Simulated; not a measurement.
**Zn3CdS4: rattling a relaxed structure**

The cell was found from a structure generator's guess, not taken from experiment.

Level of theory: DFT PBE, scalar-relativistic, plane waves, PAW. Cutoff 420 eV; k points 8×8×8 on the computed 8-atom cell (Γ-centred); Gaussian smearing, width 0.02 eV; no spin polarisation.

The cell below (8 atoms, space group I-42m (No. 121)) is relaxed within its symmetry.

```cif
data_structure
_symmetry_space_group_name_H-M 'P 1'
_symmetry_Int_Tables_number 1
_cell_length_a 6.8000
_cell_length_b 6.8000
_cell_length_c 6.8000
_cell_angle_alpha 131.661
_cell_angle_beta 131.661
_cell_angle_gamma 70.765
_cell_volume 171.90
loop_
_atom_site_label
_atom_site_type_symbol
_atom_site_fract_x
_atom_site_fract_y
_atom_site_fract_z
_atom_site_occupancy
Zn1 Zn 0.75000 0.25000 0.50000 1
Zn2 Zn 0.50000 0.50000 0.00000 1
Zn3 Zn 0.25000 0.75000 0.50000 1
Cd1 Cd 0.00000 0.00000 0.00000 1
S1 S 0.86671 0.39593 0.00000 1
S2 S 0.60407 0.60407 0.47079 1
S3 S 0.39593 0.86671 0.00000 1
S4 S 0.13329 0.13329 0.52921 1
```

For the test it was strained at random (σ = 1.5 % a component), the atoms were moved at random (σ = 0.05 Å), and all was relaxed again on a coarse 4×4×4 mesh (in the run’s order of axes) with 0.10 eV smearing, with no symmetry imposed.

Question: Is the structure stable against such a distortion?

Answer: It returns, within 1 meV/atom of the unmoved cell on that mesh and with the same symmetry when read at 0.1 Å (Fmm2 at 0.01 Å, so small strains and shifts remain). No instability shows in this cell; modes of other wave vectors, which need another repeat, aren't tested.

Wall-clock times with 8 atoms in the input, where recorded: PBE single point, 12 s; PBE cell relaxation (2 runs), 2.3 to 2.4 min each. They ran on one thread of Intel Xeon at 2.7 GHz. Launch command: `dft run input.yaml --threads 1 --pin off --max-ram 2560MiB --backend cpu --events-out ev --progress --plain --runs-dir out`. This isn't a like-for-like benchmark. The hosts were shared, so the times are rough. The program was a development build.
